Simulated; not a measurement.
Input

```yaml
crystal:
  lattice:
    - [-2.1518110697, 2.1518110697, 2.1518110697]
    - [2.1518110697, -2.1518110697, 2.1518110697]
    - [2.1518110697, 2.1518110697, -2.1518110697]
  atoms:
    - { symbol: Eu, position: [0.0, 0.0, 0.0], spin: 7.079 }
hamiltonian:
  xc: revpbe
  pseudopotentials:
    kind: paw
    paw:
      Eu: "pseudopotentials/Eu.paw"
basis:
  ecutwfc: 420
  fft_grid_basis: typed
kpoints:
  mp_grid: { grid: [13, 13, 13], shift: [0, 0, 0] }
magnetization:
  spin_polarized: true
scf:
  occupations: { method: fermi_dirac, width: 0.05 }
output:
  stress: true
```

and its output:

```
Warning: where an SCF of this run starts from atoms to list the orders of its open shells, Eu (site 0, from 0) starts with 6.32 μB on its 4f shell and 0.68 μB on its 5d shell, in the place of the 7.08 μB that the deck gives it: its open shells can hold no more by Hund's first rule. To start from spheres of the given moment, type scf.initial_density.shell_occupations: []
Engine: dft, x86_64-unknown-linux-gnu
Pseudopotentials: kind: paw
Pseudopotential: Eu, paw, valence charge 17, recommended cutoff 420 eV (normal) 
Functional definition: revPBE
  parameter kappa = 1.245
  parameter beta = 0.06672455060314922
  exchange = pbe_x(kappa = kappa, mu = beta*pi^2/3)
  correlation = pbe_c(beta = beta)
Crystal: 1 atoms, lattice volume = 39.854 Å³
Basis set: ecut = 420 eV, 767 PW (Γ)
Bands: 17, of which v1, the nominal top of the filled ones, is band 9 counted from 1 (8 counted from 0)
Symmetry: 48 space group operations
Space group: Im-3m (ITA 229), of the structure as read, at distance tolerance 3.4e-5 Å
Magnetic group: BNS 229.140 (UNI 1642), of the structure as read, at distance tolerance 3.4e-5 Å
k-points: 84 of 2197
Non-local potential: Eu, projectors of the file, l = 0: 3, l = 1: 2, l = 2: 2, l = 3: 3
PAW form: soft (Blöchl's): semilocal exchange-correlation on the pseudo side does not see the compensation charge
PAW frozen core: Eu, regenerated for the run's functional, and the local potential with it (the file was generated under x = pbe(κ = 0.804, μ = 0.2195149727645171), c = pbe(β = 0.06672455060314922))
PAW one-centre angular grid: Eu, 590 points (default); XC on 64 Gauss nodes
Initial density: superposition of atomic densities (chi_scale 0.1, normalization cell)
Starting moments: Σ|m| = 7.079 μB on 1 of 1 site
Initial wavefunctions: pseudopotential atomic-orbital guess
Functional: x = revpbe(κ = 1.245, μ = 0.2195149727645171), c = pbe(β = 0.06672455060314922)
iter 1 solved again at ethr=1.27e-3 eV; its pass at ethr=3.10e-3 eV (dr2=2.16e-1 eV) is discarded
SCF iter   1: F=—  HF=-8773.278189 eV  |F-HF|=—  |Δ(HF+E_count)|=         —  Δρ=4.39e-2 (↑4.39e-2 ↓2.03e-2)  dr2=2.20e-1  dr2_m=3.60e-1  M=7.136 μB ∫|m|=7.136 μB  β_m=0.30  ethr=1.27e-3  ⟨swp⟩=1.0  Hψ=16453  notcnv=0
Mixer restart at iter 1: flushing history
spin=Collinear: Kerker preconditioning applied to the charge; magnetization (m = ρ↑ − ρ↓) channel mixes plain (no charge-response kernel on spin).
SCF iter   2: F=—  HF=-8773.552044 eV  |F-HF|=—  |Δ(HF+E_count)|=   2.74e-1  Δρ=2.82e-2 (↑2.82e-2 ↓1.43e-2)  dr2=7.78e-2  dr2_m=1.58e-1  M=7.134 μB ∫|m|=7.134 μB  β_m=0.49  ethr=1.27e-3  ⟨swp⟩=3.1  Hψ=5681  notcnv=0
SCF iter   3: F=—  HF=-8773.918245 eV  |F-HF|=—  |Δ(HF+E_count)|=   3.66e-1  Δρ=1.62e-2 (↑1.62e-2 ↓4.05e-3)  dr2=5.87e-2  dr2_m=3.46e-2  M=7.178 μB ∫|m|=7.178 μB  β_m=0.70  ethr=4.58e-4  ⟨swp⟩=2.8  Hψ=6867  notcnv=0  defer=4
SCF iter   4: F=—  HF=-8774.141843 eV  |F-HF|=—  |Δ(HF+E_count)|=   2.24e-1  Δρ=6.30e-3 (↑6.30e-3 ↓2.80e-3)  dr2=3.31e-2  dr2_m=2.13e-3  M=7.239 μB ∫|m|=7.239 μB  β_m=0.85  ethr=3.46e-4  ⟨swp⟩=3.2  Hψ=7100  notcnv=0  defer=4
SCF iter   5: F=—  HF=-8774.179794 eV  |F-HF|=—  |Δ(HF+E_count)|=   3.80e-2  Δρ=9.19e-4 (↑8.83e-4 ↓9.19e-4)  dr2=1.67e-3  dr2_m=3.18e-5  M=7.261 μB ∫|m|=7.261 μB  β_m=0.93  ethr=1.95e-4  ⟨swp⟩=3.2  Hψ=7653  notcnv=0  defer=7
SCF iter   6: F=—  HF=-8774.180128 eV  |F-HF|=—  |Δ(HF+E_count)|=   3.34e-4  Δρ=8.30e-4 (↑8.30e-4 ↓2.76e-4)  dr2=4.61e-4  dr2_m=6.67e-5  M=7.254 μB ∫|m|=7.254 μB  β_m=0.96  ethr=9.80e-6  ⟨swp⟩=2.2  Hψ=5354  notcnv=0  defer=7
SCF iter   7: F=—  HF=-8774.180373 eV  |F-HF|=—  |Δ(HF+E_count)|=   2.45e-4  Δρ=1.08e-4 (↑1.08e-4 ↓5.96e-5)  dr2=7.34e-6  dr2_m=1.29e-6  M=7.255 μB ∫|m|=7.255 μB  β_m=0.98  ethr=2.71e-6  ⟨swp⟩=2.0  Hψ=5116  notcnv=0  defer=7
SCF iter   8: F=—  HF=-8774.180382 eV  |F-HF|=—  |Δ(HF+E_count)|=   9.13e-6  Δρ=5.57e-5 (↑5.57e-5 ↓1.74e-5)  dr2=1.15e-6  dr2_m=3.44e-7  M=7.256 μB ∫|m|=7.256 μB  β_m=0.99  ethr=4.32e-8  ⟨swp⟩=2.5  Hψ=4524  notcnv=0  defer=7
SCF iter   9: F=—  HF=-8774.180386 eV  |F-HF|=—  |Δ(HF+E_count)|=   3.61e-6  Δρ=9.63e-6 (↑9.63e-6 ↓7.79e-6)  dr2=3.38e-8  dr2_m=1.92e-8  M=7.257 μB ∫|m|=7.257 μB  β_m=1.00  ethr=6.78e-9  ⟨swp⟩=2.1  Hψ=4327  notcnv=0  defer=7
SCF iter  10: F=-8774.180386 eV  HF=-8774.180386 eV  |F-HF|=7.72e-8  |Δ(HF+E_count)|=   2.66e-7  Δρ=1.55e-5 (↑1.55e-5 ↓3.33e-6)  dr2=8.99e-8  dr2_m=2.34e-8  M=7.257 μB ∫|m|=7.257 μB  ethr=1.99e-10  ⟨swp⟩=2.9  Hψ=9868  notcnv=0
SCF 1 converged in 10 iterations: F = -8774.180386 eV  dr2 = 8.99e-8
SCF converged after 10 iterations
Magnetization: 7.2574 μB (12.1287 up, 4.8713 down)
Absolute magnetization: 7.2574 μB (∫|ρ↑−ρ↓|, with the PAW one-centre terms)
Spin contamination: 0.0044 ħ² per cell (⟨S²⟩ above its minimum at these occupations)
Per-site moments (μB) at R_I (Å): [(6.999088130568717, 1.537406516666433)]
Free energy (F): -8774.180386 eV
Harris-Foulkes:  -8774.180386 eV  (|F-HF|=7.72e-8)
Internal energy: -8774.169578 eV  (E = F + TS)
E sigma→0 (E₀):  -8774.174982 eV
Entropy (-TS):   -0.010808 eV (-10.808 meV/atom)
Fermi energy:    9.828553 eV
--- Per-component energies (eV) ---
  E_band       = -33.802337
  E_kinetic    = 351.732040
  E_local      = -2097.735468  (includes V_loc(G=0)·N_el)
  E_nonlocal   = 471.593613
  E_hartree    = 831.999384
  E_xc         = -177.554991
  E_vxc        = -202.798069  (∫ρ·V_xc dr)
  E_paw        = -6394.588003  (= ΣΔE_a)
  E_vpaw       = -220.576209  (= ΣTr[D̂ρ^β])
  E_aug_tail   = -0.000000  (compensation charges beyond the density's cutoff)
  E_ewald      = -1759.524950
  E_core_change = -0.091203  (= ΣΔE_core)
  E_smearing   = -0.010808  (= −TS)
  E_closure    = 0.000000  (closes the sum)
  Σ components = -8774.180386   (vs F -8774.180386, Δ=0.00e0)
--- Stress (GPa, compression-positive) ---
        1.894024      -0.000000      -0.000000
        0.000000       1.894024      -0.000000
        0.000000       0.000000       1.894024
  P = ⅓ Tr σ = 1.8940 GPa (18.940 kbar)
```

The f occupation was not exhaustively searched.

The revPBE equation of state behind this took 2.9 s of wall time on 4 threads (processor not recorded). The program was a development build.
